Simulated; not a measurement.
# RbCl (CsCl type): G0W0 against its settings

RbCl, CsCl type, relaxed with r2SCAN; one-shot G0W0 without spin-orbit coupling. No spin polarisation. The prototype was imposed, so other structures may be more stable.

```yaml
crystal:
  lattice:
    - [3.93245, 0.00000, 0.00000]
    - [0.00000, 3.93245, 0.00000]
    - [0.00000, 0.00000, 3.93245]
  atoms:
    - { symbol: Rb, position: [0.00000, 0.00000, 0.00000] }
    - { symbol: Cl, position: [0.50000, 0.50000, 0.50000] }
```

Gaps are read over the mesh points alone. G0W0 values are finite-basis, finite-mesh values.

| start | potentials | frequency model | mesh | empty bands | screening cutoff (eV) | Kohn-Sham gap (eV) | G0W0 gap (eV) |
| --- | --- | --- | --- | --- | --- | --- | --- |
| r2SCAN | PAW | contour deformation | 4×4×4 | 138 | 100 | 5.76 | 7.81 |
| r2SCAN | PAW | contour deformation | 4×4×4 | 333 | 180 | 5.76 | 7.96 |
| r2SCAN | PAW | contour deformation | 4×4×4 | 646 | 260 | 5.76 | 8.03 |
| HSE06 | PAW | contour deformation | 4×4×4 | 333 | 180 | 6.32 | 8.18 |
| PBE | PAW | contour deformation | 4×4×4 | 333 | 180 | 4.98 | 7.55 |
| PBE0 | PAW | contour deformation | 4×4×4 | 333 | 180 | 7.05 | 8.39 |
| r2SCAN | PAW | Godby-Needs pole | 4×4×4 | 333 | 180 | 5.76 | 7.94 |
| r2SCAN | PAW | contour deformation | 6×6×6 | 98 | 80 | 5.76 | 7.73 |
| r2SCAN | norm-conserving | contour deformation | 4×4×4 | 333 | 180 | 5.76 | 7.98 |

G0W0 moves the gap on the mesh from 5.76 eV (r2SCAN) to 8.03 eV (M to Γ). Renormalisation factors Z lie between 0.81 and 0.87.

Raising bands and cutoff together moves the gap by +0.15 eV (100 to 180 eV), then +0.07 eV (180 to 260 eV); the last step is still large, so the basis limit isn't reached. Starting from HSE06 (6.32 eV against r2SCAN's 5.76 eV) gives 8.18 eV, +0.21 eV from G0W0@r2SCAN at the same screening cutoff. Starting from PBE (4.98 eV against r2SCAN's 5.76 eV) gives 7.55 eV, -0.41 eV from G0W0@r2SCAN at the same screening cutoff. Starting from PBE0 (7.05 eV against r2SCAN's 5.76 eV) gives 8.39 eV, +0.43 eV from G0W0@r2SCAN at the same screening cutoff. The Godby-Needs plasmon pole differs from contour deformation by -0.02 eV. Norm-conserving potentials (wave cutoff 930 eV against 500 eV) shift the quasiparticle gap by +0.01 eV and the r2SCAN gap by 0.00 eV. r2SCAN runs take a wave cutoff of 500 eV.

Time and hardware: 9 timed runs behind this (inputs of 2 atoms) needed 3.4 to 18 s of wall time each (median 8.4 s), on one NVIDIA H100 GPU, with 2 threads of AMD EPYC 7R13 (Zen 3). The hosts were shared, and the program was a development build.
